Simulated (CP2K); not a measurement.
Runs of CP2K 2026.2 on AgAu. Symmetry: P4/mmm, No. 123, tetragonal system. Conventional cell: a = 2.918 Å, b = 2.918 Å, c = 4.190 Å, α = 90.00°, β = 90.00°, γ = 90.00°. Ag (site symmetry 4/mmm) has 4 Ag at 2.92 Å and 8 Au at 2.94 Å as nearest neighbours. Around Au (site symmetry 4/mmm) lie 4 Au at 2.92 Å and 8 Ag at 2.94 Å. The cell was built by a generator and needn't be a form met in nature.

```tsv
task	level	potentials or basis	cell	k mesh	smearing	EPS_DEFAULT	k points reduced by the point group	NGRIDS	CUTOFF of the grids	EXTRAPOLATION	gap on the mesh (eV)	pressure (GPa)	V0 of scaled cells (Å³/atom)	relaxed volume (Å³/atom)	B0 (GPa)
equation of state	PBE	POTENTIAL_UZH Ag GTH-PBE-q11, Au GTH-PBE-q11; TZVP-MOLOPT-PBE-GTH basis	as given	9 × 9 × 6	fermi-dirac 0.05 eV	1.0E-9	yes	4	600 Ry	-	-	-	18.08	-	114
equation of state	PBE	POTENTIAL_UZH Ag GTH-PBE-q11, Au GTH-PBE-q11; TZVP-MOLOPT-PBE-GTH basis	as given	9 × 9 × 6	fermi-dirac 0.05 eV	1.0E-10	yes	4	500 Ry	-	-	-	18.08	-	114
single point	PBE	POTENTIAL_UZH Ag GTH-PBE-q11, Au GTH-PBE-q19; TZVP-MOLOPT-PBE-GTH basis	as given	9 × 9 × 6	fermi-dirac 0.05 eV	1.0E-9	yes	4	600 Ry	-	none	-0.5	-	-	-
relaxation of cell and atoms	LDA	GTH_POTENTIALS Ag GTH-PADE-q11, Au GTH-PADE-q11; TZVP-MOLOPT-PBE-GTH basis	relaxed	7 × 7 × 5	fermi-dirac 0.0259 eV	1.0E-10	-	5	500 Ry	USE_PREV_P	none	0.0	-	16.50	-
equation of state	PBE	POTENTIAL_UZH Ag GTH-PBE-q11, Au GTH-PBE-q19; TZVP-MOLOPT-PBE-GTH basis	as given	9 × 9 × 6	fermi-dirac 0.05 eV	1.0E-9	yes	4	600 Ry	-	-	-	17.75	-	(b)
relaxation of cell and atoms	PBE	POTENTIAL_UZH Ag GTH-PBE-q11, Au GTH-PBE-q11; TZVP-MOLOPT-PBE-GTH basis	relaxed	7 × 7 × 5	fermi-dirac 0.05 eV	1.0E-9	-	5	500 Ry	USE_PREV_P	none	0.0	-	(a)	-
single point	PBE	POTENTIAL_UZH Ag GTH-PBE-q11, Au GTH-PBE-q11; TZVP-MOLOPT-PBE-GTH basis	as given	9 × 9 × 6	fermi-dirac 0.05 eV	1.0E-10	yes	4	500 Ry	-	none	1.6	-	-	-
single point	PBE	POTENTIAL_UZH Ag GTH-PBE-q11, Au GTH-PBE-q11; TZVP-MOLOPT-PBE-GTH basis	as given	9 × 9 × 6	fermi-dirac 0.05 eV	1.0E-9	yes	4	600 Ry	-	none	1.6	-	-	-
```

Alike in all rows: no spin polarisation.

Fill in the values left out.

(a) 18.12; (b) 119.

Caveats: the basis of atomic orbitals isn't converged, which shifts pressures, moduli and gaps; with these potentials and basis sets, volumes of gold and of layered tellurides can stand 1.5 % and more from those of plane-wave programs (some runs); the cell was scaled at fixed shape and fractional positions, which overstates the stiffness of a crystal with free parameters, most of all of layers and chains (some runs).

A k mesh can miss the band edges, and the runs leave out spin-orbit coupling on Ag, Au.

A gap of «none» marks a metal or a gap under the smearing width.

Not every run made on this cell is shown here.

Wall times with 2 atoms in the input: PBE single point (3 runs), 99 s to 1.7 min each; PBE cell relaxation, 7.9 min; PBE equation of state (3 runs), 11 to 12 min each; LDA cell relaxation, 15 min. They ran on one thread of Arm Neoverse V1 or Arm Neoverse V2. Launch command of the longest: `OMP_NUM_THREADS=1 cp2k.psmp -i agau_vcrelax.inp -o agau_vcrelax.out`. This isn't a like-for-like benchmark. The hosts were shared, so the times are rough.
